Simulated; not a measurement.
# Structures of Zr3Os: which is lowest?

Plane-wave DFT with scalar-relativistic PAW potentials, cutoff 420 eV, Γ-centred meshes chosen by cell and gap, Gaussian smearing with energies taken to zero width. Every cell was relaxed (cell and atoms) in a run of its own, within the symmetry of its start. Functional: PBE.

Relaxed structures (starts from databases or built by putting these elements on another compound's sites):
A. Pm-3m, 4 atoms in the computed cell, a = 4.322 Å; sites (symmetry × multiplicity) Zr 4/mm.m × 3, Os m-3m × 1; start: built
B. Fm-3m, 4 atoms in the computed cell, a = 6.781 Å; sites (symmetry × multiplicity) Zr -43m × 8 + m-3m × 4, Os m-3m × 4; start: built
C. P4/mmm, 4 atoms in the computed cell, a = 4.848 Å, c = 3.337 Å; sites (symmetry × multiplicity) Zr 4/mmm × 1 + mmm. × 2, Os 4/mmm × 1; start: built

Problem. Rank them by energy. Could pressure change the order?

Solution.
| structure | group | E − E(lowest) (meV/atom) | V (Å³/atom) | gap on mesh (eV) |
| --- | --- | --- | --- | --- |
| B | Fm-3m | 0.0 | 19.49 | 0.00 |
| C | P4/mmm | 7.8 | 19.61 | 0.00 |
| A | Pm-3m | 166 | 20.19 | 0.00 |

B is lowest, 8 meV/atom under C. The lowest is also the densest of these, so pressure wouldn't bring one of the others in at first order. Other structures may lie lower than all of these, and vibrations aren't counted.

Spin-orbit coupling is left out, which matters for the bands of heavy elements.

Run times: 3 timed runs behind this (PBE cell relaxation; inputs of 4 atoms) took 26 to 61 s of wall time each, on one thread of Arm Neoverse V1 or Intel Xeon 6975P-C (Granite Rapids). Launch command: `dft run input.yaml --threads 1 --pin off --max-ram 2560MiB --backend cpu --events-out ev --progress --plain --runs-dir out`. The hosts were shared, so the times are rough. The program was a development build.
